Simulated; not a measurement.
Theory: DFT PBE, scalar-relativistic, plane waves, PAW. All cells share a 420 eV cutoff and Γ-centred k meshes spaced at most about 0.3 Å⁻¹ (about 0.25 or finer for metals, 2π included). No spin polarisation.

These are static total energies at zero pressure.

Task: Order these relaxed structures of Ti₂GeS₃ by energy, lowest first, with the energy over the lowest of them.
A. Space group P-3m1 (No. 164), trigonal, a = 3.414 Å, c = 10.709 Å. Ti has 6 S at 2.41–2.47 Å; around Ge lie 6 S at 3.17 Å and 6 Ge at 3.41 Å (long contacts); S on a site of symmetry 3m is surrounded by 3 Ti at 2.47 Å and 3 Ge at 3.17 Å; S on a site of symmetry -3m is surrounded by 6 Ti at 2.41 Å.
B. Space group P6_3/mmc (No. 194), hexagonal, a = 3.308 Å, c = 22.898 Å. Ti has 6 S at 2.40–2.50 Å; Ge has 2 S at 2.65 Å and 6 Ge at 3.31 Å; around S on a site of symmetry -6m2 lie 6 Ti at 2.50 Å; S on a site of symmetry 3m is surrounded by 3 Ti at 2.40 Å and 1 Ge at 2.65 Å.
C. Space group P6_3/mmc (No. 194), hexagonal, a = 3.339 Å, c = 21.149 Å. Ti is surrounded by 6 S at 2.42–2.51 Å, 7 Ti at 3.20–3.34 Å and 1 Ge at 3.68 Å; Ge has 6 S at 2.94 Å, 6 Ge at 3.34 Å and 2 Ti at 3.68 Å; S on a site of symmetry -6m2 is surrounded by 6 Ti at 2.51 Å; S on a site of symmetry 3m has 3 Ti at 2.42 Å and 3 Ge at 2.94 Å.

Result: B (0 meV/atom), C (63 meV/atom), A (137 meV/atom). Counting Ge or S atoms around Ti (for each partner element, those within 1.25 times its shortest distance or 1.15 times the sum of covalent radii, where it is the nearest in units of that sum or under 1.3): B has Ti 6; C has Ti 6; A has Ti 6. Origin: A and C, invented; B, invented, then shaken at random and relaxed again.

Weakly bound directions are ill-defined at this level, which has no dispersion term (P6_3/mmc at 17.0 Å³/atom, P-3m1), and this can change margins and order among such cells. Cells relaxed within their symmetry can be saddle points. Some structure types and database cells were kept out of the candidates from the start, so a known form may be missing.
